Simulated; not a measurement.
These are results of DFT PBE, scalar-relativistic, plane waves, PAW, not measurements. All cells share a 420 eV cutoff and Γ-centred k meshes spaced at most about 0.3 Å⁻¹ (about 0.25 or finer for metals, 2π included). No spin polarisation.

Each guess is relaxed in cell and atoms at zero pressure, on a coarse mesh first where it starts far from rest and then on a converged one. The steps can't lower the symmetry of the start, but it can rise. Energies are static (0 K, no zero-point motion).

Two unrelaxed guesses for Sc₃TiSe:

A. (collinear spin from parallel moments)

```yaml
crystal:
  lattice:
    - [4.25150, 0.00000, 0.00000]
    - [0.00000, 4.25150, 0.00000]
    - [0.00000, 0.00000, 4.42251]
  atoms:
    - { symbol: Sc, position: [0.00000, 0.00000, 0.50000] }
    - { symbol: Sc, position: [0.50000, 0.00000, 0.00000] }
    - { symbol: Sc, position: [0.00000, 0.50000, 0.00000] }
    - { symbol: Ti, position: [0.00000, 0.00000, 0.00000] }
    - { symbol: Se, position: [0.50000, 0.50000, 0.50000] }
```

B. (collinear spin from parallel moments)

```yaml
crystal:
  lattice:
    - [5.21360, 0.00000, 0.00000]
    - [-2.60680, 4.51511, 0.00000]
    - [0.00000, 0.00000, 4.16247]
  atoms:
    - { symbol: Sc, position: [0.46234, 0.00000, 0.00000] }
    - { symbol: Sc, position: [0.00000, 0.46234, 0.00000] }
    - { symbol: Sc, position: [0.53766, 0.53766, 0.00000] }
    - { symbol: Ti, position: [0.00000, 0.00000, 0.00000] }
    - { symbol: Se, position: [0.00000, 0.00000, 0.50000] }
```

**Question.** Do they relax into the same structure? If not, which is lower?

**Answer.** No. B ends lower, by 12 meV/atom. A: P4/mmm at 16.0 Å³/atom → Pm-3m (antiperovskite type) at 25.2 Å³/atom; B: P-62m at 19.6 Å³/atom → P6/mmm at 30.0 Å³/atom. Counting Sc or Ti atoms around Se (for each partner element, those within 1.25 times its shortest distance or 1.15 times the sum of covalent radii, where it is the nearest in units of that sum or under 1.3; the shortest distance is added where it is long for a bond), the end of A has Se 12 from 3.5 Å and the end of B has Se 2. End of A. Conventional cell: a = 5.016 Å. Sc is surrounded by 2 Ti at 2.51 Å, 4 Se at 3.55 Å and 8 Sc at 3.55 Å; Ti has 6 Sc at 2.51 Å; around Se lie 12 Sc at 3.55 Å. End of B. Conventional cell: a = 6.054 Å, c = 4.725 Å. Sc has 4 Sc at 3.03 Å and 2 Ti at 3.03 Å; Ti is surrounded by 2 Se at 2.36 Å and 6 Sc at 3.03 Å; around Se lie 2 Ti at 2.36 Å.

Ends held by symmetry can be saddle points. Neither end is the lowest form computed: that has the antiperovskite type, space group Pm-3m (No. 221) and lies 0.56 eV/atom below the better end. Even the lowest of the cells shown lies +0.44 eV/atom against the elements. The k mesh leaves some 4 meV/atom of noise in the energy of each metallic cell. Some candidate types were left out of the draw beforehand, so a known form may be missing.
